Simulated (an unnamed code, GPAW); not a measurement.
**benzene-1,4-diselenol between two Ag chains: relaxation, then transmission at several levels**

Wanted: T(E) of benzene-1,4-diselenol between two Ag chains at a relaxed geometry in two programs, beside the unrelaxed structure.

Calculated with GPAW 26.7.0 and the unnamed code; unnamed-code plane waves; relaxation of the junction with the lead ends held; PAW set soft_1, in the first sound run; inputs show where later runs differ.

### Step 1. The structure

The cell holds 26 atoms: 14 Ag, 2 Se, 6 C and 4 H. Its edges and angles: a = 10.803 Å, b = 11.518 Å, c = 42.515 Å, α = 90.0°, β = 90.0°, γ = 90.0°. Regions: left lead, 7 atoms (7 Ag); channel, 12 atoms (2 Se, 6 C and 4 H); right lead, 7 atoms (7 Ag). Vacuum lies along a and b. The structure is stacked along c, and the current runs across the ab planes.

### Step 2. Relaxing the atoms

Transmission follows bond lengths closely, so the atoms between the held lead ends are relaxed first, from a slightly shaken start that lets symmetry break.

input.yaml reads:

```yaml
crystal:
  lattice:
    - [10.803008343, 0.0, 0.0]
    - [0.0, 11.5179910886, 0.0]
    - [0.0, 0.0, 42.5148486086]
  atoms:
    - { symbol: Ag, position: [0.5, 0.5, 0.031283188] }
    - { symbol: Ag, position: [0.5, 0.5, 0.0938495639] }
    - { symbol: Ag, position: [0.5, 0.5, 0.1564159398] }
    - { symbol: Ag, position: [0.5, 0.5, 0.2189823157] }
    - { symbol: Ag, position: [0.5, 0.5, 0.2815486916] }
    - { symbol: Ag, position: [0.4946540877, 0.4921371829, 0.3449296981] }
    - { symbol: Ag, position: [0.504339852, 0.5034628887, 0.4063783076] }
    - { symbol: Se, position: [0.4997976488, 0.2815325337, 0.4228948138] }
    - { symbol: C, position: [0.502421497, 0.2823193128, 0.4675665447] }
    - { symbol: H, position: [0.3046197916, 0.2832021598, 0.4701527484] }
    - { symbol: H, position: [0.6989501682, 0.2811153554, 0.4697954731] }
    - { symbol: C, position: [0.3821567099, 0.2825619838, 0.4828130103] }
    - { symbol: C, position: [0.6133125846, 0.2800903818, 0.4841173175] }
    - { symbol: C, position: [0.3902959071, 0.2831702929, 0.5156030715] }
    - { symbol: C, position: [0.6064934384, 0.2877533881, 0.5164115993] }
    - { symbol: H, position: [0.3065330113, 0.2816077887, 0.5282492278] }
    - { symbol: H, position: [0.6991684578, 0.2790143063, 0.5291143911] }
    - { symbol: C, position: [0.5045706767, 0.2845147601, 0.535121275] }
    - { symbol: Se, position: [0.5010298517, 0.2831990976, 0.5774336195] }
    - { symbol: Ag, position: [0.4974183223, 0.5007202819, 0.5926920894] }
    - { symbol: Ag, position: [0.499129995, 0.4992076663, 0.6550696526] }
    - { symbol: Ag, position: [0.5, 0.5, 0.7184513084] }
    - { symbol: Ag, position: [0.5, 0.5, 0.7810176843] }
    - { symbol: Ag, position: [0.5, 0.5, 0.8435840602] }
    - { symbol: Ag, position: [0.5, 0.5, 0.9061504361] }
    - { symbol: Ag, position: [0.5, 0.5, 0.968716812] }
kpoints:
  mp_grid: { grid: [1, 1, 2] }
hamiltonian:
  xc: pbe
  pseudopotentials: { kind: paw, paw: { folder: soft_1 } }
scf:
  occupations: { method: fermi_dirac, width: 0.1 }
relax:
  f_tol: 0.03
  max_steps: 80
  constraints: [{ sites: [0, 1, 2, 3, 4, 21, 22, 23, 24, 25] }]
```

Launch:

```bash
$ dft run input.yaml --threads 4 --pin off --max-ram 8192MiB --backend cpu --events-out ev --progress --plain --runs-dir out
```

Numbers of over 12 decimals in the logs are rounded to 6 here.

Output:

```text
Engine: dft, aarch64-unknown-linux-gnu
Pseudopotentials: kind: paw
Pseudopotential: Ag, paw, valence charge 19, recommended cutoff 420 eV (normal), soft_1/Ag.paw
Pseudopotential: Se, paw, valence charge 16, recommended cutoff 420 eV (normal), soft_1/Se.paw
Pseudopotential: C, paw, valence charge 4, recommended cutoff 420 eV (normal), soft_1/C.paw
Pseudopotential: H, paw, valence charge 1, recommended cutoff 420 eV (normal), soft_1/H.paw
Functional definition: PBE
  parameter kappa = 0.804
  parameter beta = 0.066725
  exchange = pbe_x(kappa = kappa, mu = beta*pi^2/3)
  correlation = pbe_c(beta = beta)
Crystal: 26 atoms, lattice volume = 5290.078 Å³
Basis set: ecut = 420 eV, 103405 PW (Γ), exchange–correlation on 150×160×576 points (8 copies of the dense FFT grid, shifted against one another)
Bands: 196, of which v1, the nominal top of the filled ones, is band 163 counted from 1 (162 counted from 0)
Symmetry: 1 space group operations
Space group: P1 (ITA 1), of the structure as read, at distance tolerance 1.7e-4 Å
k-points: 2
Non-local potential: Ag, projectors of the file, l = 0: 3, l = 1: 2, l = 2: 2, l = 3: 1
Non-local potential: Se, projectors of the file, l = 0: 2, l = 1: 2, l = 2: 3, l = 3: 1
Non-local potential: C, projectors of the file, l = 0: 2, l = 1: 2, l = 2: 1
Non-local potential: H, projectors of the file, l = 0: 2, l = 1: 1
PAW form: soft (Blöchl's): semilocal exchange-correlation on the pseudo side does not see the compensation charge
PAW one-centre angular grid: Ag, 590 points (default); XC on 64 Gauss nodes
PAW one-centre angular grid: Se, 590 points (default); XC on 64 Gauss nodes
PAW one-centre angular grid: C, 110 points (default); XC on 64 Gauss nodes
PAW one-centre angular grid: H, 110 points (default); XC on 64 Gauss nodes
Initial density: superposition of atomic densities (neutral atoms: chi_scale 0, normalization atom)
Initial wavefunctions: pseudopotential atomic-orbital guess
Functional: x = pbe(κ = 0.804, μ = 0.219515), c = pbe(β = 0.066725)
SCF iter   1: F=—  HF=-118764.704975 eV  |F-HF|=—  |Δ(HF+E_count)|=         —  Δρ=2.17e-2  dr2=8.15e1  ethr=3.10e-3  ⟨swp⟩=8.0  Hψ=1607  notcnv=0  defer=26
preconditioner: auto → LDOS  [metal: Δε(μ)=0.190 eV  Ē_g=6.789 eV  σ=0.100 eV  W_gap=0.39  n_scr=436 (ndim 8)  ℏωp=7.0 eV  f_vac=0.815  D(μ)=11.61/eV (n_scr^D=24)  β→1.0]
SCF iter   2: F=—  HF=-118755.756891 eV  |F-HF|=—  |Δ(HF+E_count)|=    8.95e0  Δρ=9.77e-3  dr2=7.50e0  ethr=3.10e-3  ⟨swp⟩=4.0  Hψ=905  notcnv=0  defer=34
SCF iter   3: F=—  HF=-118756.024651 eV  |F-HF|=—  |Δ(HF+E_count)|=   2.68e-1  Δρ=9.05e-3  dr2=4.24e0  ethr=2.30e-3  ⟨swp⟩=4.0  Hψ=980  notcnv=0  defer=32
SCF iter   4: F=—  HF=-118754.930494 eV  |F-HF|=—  |Δ(HF+E_count)|=    1.09e0  Δρ=2.92e-3  dr2=6.53e-1  ethr=1.30e-3  ⟨swp⟩=3.0  Hψ=802  notcnv=0  defer=40
SCF iter   5: F=—  HF=-118754.815423 eV  |F-HF|=—  |Δ(HF+E_count)|=   1.15e-1  Δρ=6.86e-4  dr2=6.06e-2  ethr=2.00e-4  ⟨swp⟩=2.5  Hψ=557  notcnv=0  defer=40
SCF iter   6: F=—  HF=-118754.803662 eV  |F-HF|=—  |Δ(HF+E_count)|=   1.18e-2  Δρ=2.14e-4  dr2=4.59e-3  ethr=1.86e-5  ⟨swp⟩=2.5  Hψ=676  notcnv=0  defer=35
SCF iter   7: F=—  HF=-118754.802574 eV  |F-HF|=—  |Δ(HF+E_count)|=   1.09e-3  Δρ=9.25e-5  dr2=1.03e-3  ethr=1.41e-6  ⟨swp⟩=2.0  Hψ=567  notcnv=0  defer=35
SCF iter   8: F=—  HF=-118754.802533 eV  |F-HF|=—  |Δ(HF+E_count)|=   4.17e-5  Δρ=4.73e-5  dr2=1.66e-4  ethr=3.16e-7  ⟨swp⟩=2.5  Hψ=564  notcnv=0  defer=35
SCF iter   9: F=-118754.802521 eV  HF=-118754.802516 eV  |F-HF|=5.05e-6  |Δ(HF+E_count)|=   1.67e-5  Δρ=1.22e-5  dr2=1.20e-5  ethr=6.90e-9  ⟨swp⟩=3.0  Hψ=1575  notcnv=0
SCF 1 converged in 9 iterations: F = -118754.802521 eV  dr2 = 1.20e-5
  greatest PAW one-centre occupation: 1.001 electrons in one spin orbital (limit 2), on the Ag atom at site 19 (counted from 0), in its partial waves of l = 0
relax step   1: F+E_penalty+E_count = -118754.80252100 eV  Δ(F+E_penalty+E_count) = +0.000e0 eV  max|allowed force component| = 6.212e0 eV/Å  Δτ_max = 0.0000 Å  (9 SCF iters, dr2 threshold 2.25e-5 eV, accepted)
Initial density: handed on by an earlier stage of this run
Initial wavefunctions: those handed on with the density
iter 1 solved again at ethr=1.97e-4 eV; its pass at ethr=3.10e-3 eV (dr2=6.41e-1 eV) is discarded
SCF iter   1: F=—  HF=-118755.809042 eV  |F-HF|=—  |Δ(HF+E_count)|=         —  Δρ=3.85e-3  dr2=6.43e-1  ethr=1.97e-4  ⟨swp⟩=1.0  Hψ=1568  notcnv=0  defer=39
preconditioner: auto → LDOS  [metal: Δε(μ)=0.203 eV  Ē_g=7.087 eV  σ=0.100 eV  W_gap=0.47  n_scr=436 (ndim 8)  ℏωp=7.1 eV  f_vac=0.829  D(μ)=6.34/eV (n_scr^D=6)  β→1.0]
SCF iter   2: F=—  HF=-118755.777578 eV  |F-HF|=—  |Δ(HF+E_count)|=   3.15e-2  Δρ=1.98e-3  dr2=3.75e-1  ethr=1.97e-4  ⟨swp⟩=3.0  Hψ=781  notcnv=0  defer=39
SCF iter   3: F=—  HF=-118755.654728 eV  |F-HF|=—  |Δ(HF+E_count)|=   1.23e-1  Δρ=4.21e-4  dr2=1.55e-2  ethr=1.15e-4  ⟨swp⟩=3.0  Hψ=870  notcnv=0  defer=35
SCF iter   4: F=—  HF=-118755.651742 eV  |F-HF|=—  |Δ(HF+E_count)|=   2.99e-3  Δρ=1.43e-4  dr2=1.91e-3  ethr=4.76e-6  ⟨swp⟩=2.0  Hψ=552  notcnv=0  defer=35
SCF iter   5: F=—  HF=-118755.651494 eV  |F-HF|=—  |Δ(HF+E_count)|=   2.48e-4  Δρ=3.39e-5  dr2=1.08e-4  ethr=5.87e-7  ⟨swp⟩=2.0  Hψ=567  notcnv=0  defer=35
SCF iter   6: F=-118755.651537 eV  HF=-118755.651528 eV  |F-HF|=8.86e-6  |Δ(HF+E_count)|=   3.40e-5  Δρ=1.23e-5  dr2=1.56e-5  ethr=3.07e-8  ⟨swp⟩=3.0  Hψ=1417  notcnv=0
SCF 2 converged in 6 iterations: F = -118755.651537 eV  dr2 = 1.56e-5
  greatest PAW one-centre occupation: 1.001 electrons in one spin orbital (limit 2), on the Ag atom at site 6 (counted from 0), in its partial waves of l = 0
relax step   2: F+E_penalty+E_count = -118755.65153723 eV  Δ(F+E_penalty+E_count) = -8.490e-1 eV  max|allowed force component| = 2.237e0 eV/Å  Δτ_max = 0.1942 Å  (6 SCF iters, dr2 threshold 1.00e-4 eV, accepted)
SCF iter   1: F=—  HF=-118755.842074 eV  |F-HF|=—  |Δ(HF+E_count)|=         —  Δρ=1.33e-3  dr2=7.63e-2  ethr=8.34e-4  ⟨swp⟩=4.5  Hψ=840  notcnv=0  defer=33
preconditioner: auto → LDOS  [metal: Δε(μ)=0.204 eV  Ē_g=7.103 eV  σ=0.100 eV  W_gap=0.47  n_scr=436 (ndim 8)  ℏωp=7.1 eV  f_vac=0.829  D(μ)=6.25/eV (n_scr^D=6)  β→1.0]
SCF iter   2: F=—  HF=-118755.837900 eV  |F-HF|=—  |Δ(HF+E_count)|=   4.17e-3  Δρ=7.31e-4  dr2=4.54e-2  ethr=2.34e-5  ⟨swp⟩=3.0  Hψ=928  notcnv=0  defer=33
SCF iter   3: F=—  HF=-118755.825171 eV  |F-HF|=—  |Δ(HF+E_count)|=   1.27e-2  Δρ=1.95e-4  dr2=2.57e-3  ethr=1.39e-5  ⟨swp⟩=3.0  Hψ=635  notcnv=0  defer=33
SCF iter   4: F=—  HF=-118755.824779 eV  |F-HF|=—  |Δ(HF+E_count)|=   3.92e-4  Δρ=6.34e-5  dr2=2.69e-4  ethr=7.89e-7  ⟨swp⟩=2.0  Hψ=679  notcnv=0  defer=33
[...]
relax step  32: F+E_penalty+E_count = -118756.49140467 eV  Δ(F+E_penalty+E_count) = -1.573e-2 eV  max|allowed force component| = 7.515e-2 eV/Å  Δτ_max = 0.1944 Å  (11 SCF iters, accepted)
relax step  33: F+E_penalty+E_count = -118756.50069123 eV  Δ(F+E_penalty+E_count) = -9.287e-3 eV  max|allowed force component| = 1.437e-1 eV/Å  Δτ_max = 0.1920 Å  (9 SCF iters, dr2 threshold 2.23e-6 eV, accepted)
relax step  34: F+E_penalty+E_count = -118756.51850683 eV  Δ(F+E_penalty+E_count) = -1.782e-2 eV  max|allowed force component| = 5.932e-2 eV/Å  Δτ_max = 0.1925 Å  (8 SCF iters, dr2 threshold 2.06e-5 eV, accepted)
relax step  35: F+E_penalty+E_count = -118756.52880514 eV  Δ(F+E_penalty+E_count) = -1.030e-2 eV  max|allowed force component| = 8.885e-2 eV/Å  Δτ_max = 0.1962 Å  (11 SCF iters, accepted)
relax step  36: F+E_penalty+E_count = -118756.53649076 eV  Δ(F+E_penalty+E_count) = -7.686e-3 eV  max|allowed force component| = 1.049e-1 eV/Å  Δτ_max = 0.1877 Å  (9 SCF iters, dr2 threshold 1.35e-6 eV, accepted)
relax step  37: F+E_penalty+E_count = -118756.54461711 eV  Δ(F+E_penalty+E_count) = -8.126e-3 eV  max|allowed force component| = 8.878e-2 eV/Å  Δτ_max = 0.1487 Å  (8 SCF iters, dr2 threshold 1.10e-5 eV, accepted)
relax step  38: F+E_penalty+E_count = -118756.55459061 eV  Δ(F+E_penalty+E_count) = -9.973e-3 eV  max|allowed force component| = 5.960e-2 eV/Å  Δτ_max = 0.1945 Å  (9 SCF iters, dr2 threshold 5.64e-6 eV, accepted)
relax step  39: F+E_penalty+E_count = -118756.55984266 eV  Δ(F+E_penalty+E_count) = -5.252e-3 eV  max|allowed force component| = 4.381e-2 eV/Å  Δτ_max = 0.1864 Å  (9 SCF iters, dr2 threshold 1.60e-6 eV, accepted)
relax step  40: F+E_penalty+E_count = -118756.55640588 eV  Δ(F+E_penalty+E_count) = +3.437e-3 eV  max|allowed force component| = 1.187e-1 eV/Å  Δτ_max = 0.1950 Å  (11 SCF iters, rejected (line search))
relax step  41: F+E_penalty+E_count = -118756.56297053 eV  Δ(F+E_penalty+E_count) = -3.128e-3 eV  max|allowed force component| = 2.430e-2 eV/Å  Δτ_max = 0.0957 Å  (11 SCF iters, accepted)
relax step  42: F+E_penalty+E_count = -118756.56389598 eV  Δ(F+E_penalty+E_count) = -9.254e-4 eV  max|allowed force component| = 3.217e-2 eV/Å  Δτ_max = 0.0972 Å  (11 SCF iters, accepted)
relax step  43: F+E_penalty+E_count = -118756.56429295 eV  Δ(F+E_penalty+E_count) = -3.970e-4 eV  max|allowed force component| = 3.977e-2 eV/Å  Δτ_max = 0.1114 Å  (11 SCF iters, accepted)
relax step  44: F+E_penalty+E_count = -118756.56477355 eV  Δ(F+E_penalty+E_count) = -4.806e-4 eV  max|allowed force component| = 2.551e-2 eV/Å  Δτ_max = 0.0434 Å  (7 SCF iters, dr2 threshold 1.58e-6 eV, accepted)
iter 1 solved again at ethr=1.97e-10 eV; its pass at ethr=3.10e-3 eV (dr2=6.41e-7 eV) is discarded
SCF iter   1: F=—  HF=-118756.564862 eV  |F-HF|=—  |Δ(HF+E_count)|=         —  Δρ=2.43e-6  dr2=6.44e-7  ethr=1.97e-10  ⟨swp⟩=1.0  Hψ=920  notcnv=0  defer=33
preconditioner: auto → LDOS  [metal: Δε(μ)=0.049 eV  Ē_g=7.107 eV  σ=0.100 eV  W_gap=0.12  n_scr=436 (ndim 8)  ℏωp=7.1 eV  f_vac=0.829  D(μ)=10.70/eV (n_scr^D=20)  β→1.0]
SCF iter   2: F=—  HF=-118756.564774 eV  |F-HF|=—  |Δ(HF+E_count)|=   8.87e-5  Δρ=1.79e-6  dr2=3.14e-7  ethr=1.97e-10  ⟨swp⟩=2.0  Hψ=631  notcnv=0  defer=33
SCF iter   3: F=—  HF=-118756.564774 eV  |F-HF|=—  |Δ(HF+E_count)|=   1.26e-7  Δρ=1.26e-6  dr2=1.63e-7  ethr=9.64e-11  ⟨swp⟩=2.5  Hψ=647  notcnv=0  defer=33
SCF iter   4: F=-118756.564774 eV  HF=-118756.564774 eV  |F-HF|=1.26e-8  |Δ(HF+E_count)|=   1.17e-7  Δρ=6.06e-7  dr2=3.47e-8  ethr=3.07e-11  ⟨swp⟩=4.0  Hψ=1235  notcnv=0
SCF 45 converged in 4 iterations: F = -118756.564774 eV  dr2 = 3.47e-8
relax step  45: F+E_penalty+E_count = -118756.56477392 eV  Δ(F+E_penalty+E_count) = -3.658e-7 eV  max|allowed force component| = 2.548e-2 eV/Å  Δτ_max = 0.0000 Å  (4 SCF iters, accepted)
SCF converged after 4 iterations
Free energy (F): -118756.564774 eV
Harris-Foulkes:  -118756.564774 eV  (|F-HF|=1.26e-8)
Internal energy: -118756.247512 eV  (E = F + TS)
E sigma→0 (E₀):  -118756.406143 eV
Entropy (-TS):   -0.317262 eV (-12.202 meV/atom)
Fermi energy:    -3.724602 eV
--- Per-component energies (eV) ---
  E_band       = -9936.763439
  E_kinetic    = 7366.351032
  E_local      = -124416.501038  (includes V_loc(G=0)·N_el)
  E_nonlocal   = -99.433806
  E_hartree    = 59031.034775
  E_xc         = -2680.933041
  E_vxc        = -3343.169085  (∫ρ·V_xc dr)
  E_paw        = -60281.431901  (= ΣΔE_a)
  E_vpaw       = -7506.101753  (= ΣTr[D̂ρ^β])
  E_aug_tail   = 0.000421  (compensation charges beyond the density's cutoff)
  E_ewald      = 2324.666046
  E_smearing   = -0.317262  (= −TS)
  E_closure    = -0.000000  (closes the sum)
  Σ components = -118756.564774   (vs F -118756.564774, Δ=0.00e0)
--- Forces (eV/Å), atoms counted from 1 ---
  atom   1  Ag     0.00052529     0.00018826    -0.00091475
  atom   2  Ag    -0.00027233    -0.00007829    -0.00274883
  atom   3  Ag    -0.01457534    -0.00505192     0.01419213
  atom   4  Ag     0.03126770     0.00985282    -0.01624410
  atom   5  Ag    -0.01197728     0.00195409     0.22147497
  atom   6  Ag    -0.02195349    -0.00722992     0.01072279
  atom   7  Ag     0.01507015     0.00148032    -0.00411192
  atom   8  Se    -0.00151388     0.00312422    -0.00728758
  atom   9  C      0.00411361    -0.02548233    -0.00672843
  atom  10  H      0.00123647    -0.00846004    -0.00051602
  atom  11  H      0.00018084    -0.00509953     0.00040659
  atom  12  C     -0.00632345     0.01978859     0.00233642
  atom  13  C     -0.00165063     0.01518905     0.00361645
  atom  14  C     -0.00149344     0.01510363    -0.00008322
  atom  15  C     -0.00058427     0.01904887     0.00126075
  atom  16  H      0.00000125    -0.00542450    -0.00051620
  atom  17  H     -0.00037000    -0.00846047     0.00143664
  atom  18  C      0.00568449    -0.02370488    -0.00239017
  atom  19  Se    -0.00506234     0.00241222     0.01060406
  atom  20  Ag    -0.01156255     0.00212622     0.00900956
  atom  21  Ag     0.02206353    -0.00881234    -0.00800028
  atom  22  Ag     0.01667485     0.00051962    -0.22677504
  atom  23  Ag    -0.03070098     0.01183617     0.00825422
  atom  24  Ag     0.01125608    -0.00490896    -0.00920778
  atom  25  Ag     0.00037373    -0.00013739     0.00055536
  atom  26  Ag    -0.00040681     0.00017919     0.00167005
  max |Σ_I F_I| component: 4.73e-5 eV/Å
--- Relaxed structure (45 steps of the walk, 44 accepted, 0 SCFs on fresh bases) ---
  F+E_penalty+E_count = -118756.56477392 eV   max|allowed force component| = 2.548e-2 eV/Å
  atoms:
    - { symbol: Ag, position: [0.5, 0.5, 0.031283] }
    - { symbol: Ag, position: [0.5, 0.5, 0.093850] }
    - { symbol: Ag, position: [0.5, 0.5, 0.156416] }
    - { symbol: Ag, position: [0.5, 0.5, 0.218982] }
    - { symbol: Ag, position: [0.5, 0.5, 0.281549] }
    - { symbol: Ag, position: [0.638257, 0.543519, 0.331852] }
    - { symbol: Ag, position: [0.488494, 0.510193, 0.381093] }
    - { symbol: Se, position: [0.352861, 0.498020, 0.428929] }
    - { symbol: C, position: [0.443925, 0.503218, 0.466892] }
    - { symbol: H, position: [0.274063, 0.494660, 0.494038] }
    - { symbol: H, position: [0.629486, 0.513003, 0.447607] }
    - { symbol: C, position: [0.374786, 0.499399, 0.495209] }
    - { symbol: C, position: [0.574184, 0.509770, 0.469041] }
    - { symbol: C, position: [0.432684, 0.501954, 0.524282] }
    - { symbol: C, position: [0.632073, 0.512591, 0.498110] }
    - { symbol: H, position: [0.377352, 0.499055, 0.545714] }
    - { symbol: H, position: [0.732746, 0.518215, 0.499280] }
    - { symbol: C, position: [0.562922, 0.508695, 0.526432] }
    - { symbol: Se, position: [0.654341, 0.511608, 0.564352] }
    - { symbol: Ag, position: [0.519973, 0.512838, 0.612553] }
    - { symbol: Ag, position: [0.383229, 0.545732, 0.664512] }
    - { symbol: Ag, position: [0.5, 0.5, 0.718451] }
    - { symbol: Ag, position: [0.5, 0.5, 0.781018] }
    - { symbol: Ag, position: [0.5, 0.5, 0.843584] }
    - { symbol: Ag, position: [0.5, 0.5, 0.906150] }
    - { symbol: Ag, position: [0.5, 0.5, 0.968717] }
```

The job ended after 23 min (4 threads of Arm Neoverse V2, shared host; peak memory 5.8 GiB).

The steps of the relaxation (22 of 45):

| step | energy less that of the first step (eV) | largest force component (eV/Å) |
| --- | --- | --- |
| 1 | 0.0000 | 6.2124 |
| 3 | -1.0222 | 1.0846 |
| 5 | -1.1281 | 0.1636 |
| 7 | -1.1891 | 0.1129 |
| 9 | -1.2341 | 0.1164 |
| 11 | -1.2576 | 0.0880 |
| 14 | -1.2781 | 0.0635 |
| 16 | -1.2884 | 0.1013 |
| 18 | -1.3200 | 0.1739 |
| 20 | -1.3789 | 0.3019 |
| 22 | -1.4588 | 0.2525 |
| 24 | -1.5243 | 0.1116 |
| 26 | -1.5696 | 0.0957 |
| 28 | -1.6103 | 0.0825 |
| 30 | -1.6539 | 0.0748 |
| 32 | -1.6889 | 0.0752 |
| 35 | -1.7263 | 0.0888 |
| 37 | -1.7421 | 0.0888 |
| 39 | -1.7573 | 0.0438 |
| 41 | -1.7605 | 0.0243 |
| 43 | -1.7618 | 0.0398 |
| 45 | -1.7623 | 0.0255 |

Relaxation step 40 was tried and not accepted.

The atoms that moved most (Å):

| atom | dx | dy | dz | length |
| --- | --- | --- | --- | --- |
| Se19 | 1.656 | 2.631 | -0.556 | 3.158 |
| H17 | 0.363 | 2.755 | -1.268 | 3.055 |
| Se8 | -1.587 | 2.493 | 0.257 | 2.967 |
| H11 | -0.750 | 2.671 | -0.943 | 2.930 |
| C13 | -0.423 | 2.645 | -0.641 | 2.755 |
| H16 | 0.765 | 2.505 | 0.742 | 2.722 |
| C15 | 0.276 | 2.590 | -0.778 | 2.718 |
| C18 | 0.630 | 2.582 | -0.369 | 2.683 |

This step gave:

- free energy: -118756.5648 eV
- smearing term TS: 0.3173 eV
- symmetry operations: 1

The relaxation lowered the energy of the cell by 1.76 eV.

(Continued in part 2 of 3.)

[Logs are printed without paths, hosts, clocks, repeated set-up lines and the standing remarks that a program may print on its own settings, such as how far it seeks lower states.]

[Hosts, paths, dates, database ids (printed as entryN), source tags and the programs' standing remarks are cut or masked in the printed files.]
